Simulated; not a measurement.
# Two states of SrCa2Mn2O7

```yaml
crystal:
  lattice:
    - [-0.02983, 3.70021, 0.11460]
    - [3.73487, -0.02983, 0.04081]
    - [1.74493, 1.53306, -10.15566]
  atoms:
    - { symbol: O, position: [0.98193, 0.03081, 0.00685] }
    - { symbol: Ca, position: [0.35409, 0.33016, 0.37778] }
    - { symbol: Sr, position: [0.69729, 0.68501, 0.61548] }
    - { symbol: O, position: [0.58245, 0.07809, 0.82346] }
    - { symbol: O, position: [0.09065, 0.59659, 0.81832] }
    - { symbol: O, position: [0.38015, 0.92849, 0.17946] }
    - { symbol: O, position: [0.90445, 0.42918, 0.18043] }
    - { symbol: Mn, position: [0.12812, 0.07511, 0.79212] }
    - { symbol: Mn, position: [0.89573, 0.92540, 0.19291] }
    - { symbol: O, position: [0.18352, 0.21424, 0.60392] }
    - { symbol: O, position: [0.77727, 0.76281, 0.40150] }
    - { symbol: Ca, position: [0.51143, 0.51538, 0.99657] }
```

Level: PBE; 420 eV; 5×5×2 (shifted by 0, 0.5, 0.5 steps) mesh; fermi-dirac occupations (width 0.1 eV); the program, fixed geometry.

State A: Mn8 up, Mn9 up (collinear spin). State B: Mn8 up, Mn9 down (collinear spin).

Compare the two self-consistent states.

State A is lower by 0.9 meV an atom at zero smearing.

```tsv
state	free energy (meV/atom)	largest moment in a small sphere (μB)	net moment (μB/cell)	gap on mesh (eV)	pressure (GPa)	largest force (eV/Å)
A	0.0	2.25	6.00	0.42	2.3	2.19
B	1.1	2.23	0.04	0.49	2.2	2.25
```

Origin: a cell with a point defect, so it need not be a known compound. Caveats: an odd or shifted mesh can miss the band edges, so this level's true gap may be smaller; atoms or cell far from equilibrium.

Run times: of two timed runs behind this (inputs of 12 atoms), the shorter needed 53 s of wall time and the longer 56 s, on 2 threads (processor not recorded). The program was a development build.
